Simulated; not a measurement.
An input:

```yaml
crystal:
  lattice:
    - [3.7212082126, 0.0, 0.0]
    - [-1.8606041063, 3.2226608449, 0.0]
    - [0.0, 0.0, 6.1761054647]
  atoms:
    - { symbol: Bi, position: [0.3333333333, 0.6666666667, 0.25] }
    - { symbol: Bi, position: [0.6666666667, 0.3333333333, 0.75] }
hamiltonian:
  xc: blyp
  pseudopotentials:
    kind: paw
    paw:
      Bi: "pseudopotentials/Bi.paw"
basis:
  ecutwfc: 420
  fft_grid_basis: typed
kpoints:
  mp_grid: { grid: [11, 11, 6], shift: [0, 0, 0] }
magnetization:
  spin_polarized: false
scf:
  occupations: { method: fermi_dirac, width: 0.1 }
  lower_state_search: "off"
output:
  stress: true
```

and its output:

```
Engine: dft, x86_64-unknown-linux-gnu
Pseudopotentials: kind: paw
Pseudopotential: Bi, paw, valence charge 15, recommended cutoff 420 eV (normal) 
Functional definition: BLYP
  parameter beta = 0.0042
  parameter a = 0.04918
  parameter b = 0.132
  parameter c = 0.2533
  parameter d = 0.349
  exchange = b88_x(beta = beta)
  correlation = lyp_c(a = a, b = b, c = c, d = d)
Crystal: 2 atoms, lattice volume = 74.065 Å³
Basis set: ecut = 420 eV, 1425 PW (Γ), exchange–correlation on 50×50×90 points (8 copies of the dense FFT grid, shifted against one another)
Bands: 19, of which v1, the nominal top of the filled ones, is band 15 counted from 1 (14 counted from 0)
Symmetry: 24 space group operations
Space group: P63/mmc (ITA 194), of the structure as read, at distance tolerance 4.2e-5 Å
k-points: 64 of 726
Non-local potential: Bi, projectors of the file, l = 0: 2, l = 1: 2, l = 2: 2, l = 3: 2
PAW form: soft (Blöchl's): semilocal exchange-correlation on the pseudo side does not see the compensation charge
PAW frozen core: Bi, regenerated for the run's functional, and the local potential with it (the file was generated under x = pbe(κ = 0.804, μ = 0.2195149727645171), c = pbe(β = 0.06672455060314922))
PAW one-centre angular grid: Bi, 590 points (default); XC on 64 Gauss nodes
Initial density: superposition of atomic densities (neutral atoms: chi_scale 0, normalization atom), corrected by the library's trained network
Initial wavefunctions: pseudopotential atomic-orbital guess
Functional: x = b88, c = lyp
SCF iter   1: F=—  HF=-24850.047189 eV  |F-HF|=—  |Δ(HF+E_count)|=         —  Δρ=4.72e-3  dr2=1.68e-2  ethr=1.77e-3  ⟨swp⟩=6.2  Hψ=6089  notcnv=0
SCF iter   2: F=—  HF=-24850.044755 eV  |F-HF|=—  |Δ(HF+E_count)|=   2.43e-3  Δρ=3.24e-3  dr2=8.29e-3  ethr=5.62e-5  ⟨swp⟩=1.1  Hψ=1749  notcnv=0
SCF iter   3: F=—  HF=-24850.043915 eV  |F-HF|=—  |Δ(HF+E_count)|=   8.40e-4  Δρ=9.61e-4  dr2=6.18e-4  ethr=2.76e-5  ⟨swp⟩=2.3  Hψ=1438  notcnv=0
SCF iter   4: F=—  HF=-24850.043863 eV  |F-HF|=—  |Δ(HF+E_count)|=   5.21e-5  Δρ=4.79e-4  dr2=1.47e-4  ethr=2.06e-6  ⟨swp⟩=2.9  Hψ=2204  notcnv=0
SCF iter   5: F=—  HF=-24850.043905 eV  |F-HF|=—  |Δ(HF+E_count)|=   4.26e-5  Δρ=1.23e-4  dr2=7.51e-6  ethr=4.91e-7  ⟨swp⟩=2.0  Hψ=2167  notcnv=0
SCF iter   6: F=—  HF=-24850.043880 eV  |F-HF|=—  |Δ(HF+E_count)|=   2.54e-5  Δρ=2.86e-5  dr2=7.49e-7  ethr=2.50e-8  ⟨swp⟩=3.0  Hψ=2395  notcnv=0
SCF iter   7: F=-24850.043880 eV  HF=-24850.043880 eV  |F-HF|=8.11e-9  |Δ(HF+E_count)|=   4.20e-7  Δρ=4.18e-6  dr2=1.52e-8  ethr=3.33e-10  ⟨swp⟩=4.0  Hψ=5601  notcnv=0
SCF 1 converged in 7 iterations: F = -24850.043880 eV  dr2 = 1.52e-8
SCF converged after 7 iterations
Free energy (F): -24850.043880 eV
Harris-Foulkes:  -24850.043880 eV  (|F-HF|=8.11e-9)
Internal energy: -24849.996979 eV  (E = F + TS)
E sigma→0 (E₀):  -24850.020430 eV
Entropy (-TS):   -0.046901 eV (-23.450 meV/atom)
Fermi energy:    9.618958 eV
--- Per-component energies (eV) ---
  E_band       = -224.485213
  E_kinetic    = 602.478389
  E_local      = -3054.171685  (includes V_loc(G=0)·N_el)
  E_nonlocal   = 1112.064420
  E_hartree    = 980.372388
  E_xc         = -296.501197
  E_vxc        = -280.790167  (∫ρ·V_xc dr)
  E_paw        = -21386.809463  (= ΣΔE_a)
  E_vpaw       = -564.807877  (= ΣTr[D̂ρ^β])
  E_aug_tail   = -0.001023  (compensation charges beyond the density's cutoff)
  E_ewald      = -2807.259043
  E_core_change = -0.169766  (= ΣΔE_core)
  E_smearing   = -0.046901  (= −TS)
  E_closure    = -0.000000  (closes the sum)
  Σ components = -24850.043880   (vs F -24850.043880, Δ=0.00e0)
--- Stress (GPa, compression-positive) ---
       -2.863065      -0.000000       0.000000
       -0.000000      -2.863065      -0.000000
        0.000000      -0.000000      -2.190442
  P = ⅓ Tr σ = -2.6389 GPa (-26.389 kbar)
```

The BLYP equation of state behind this (2 atoms in its input) took 1.2 s of wall time on 2 threads (processor not recorded). The program was a development build.
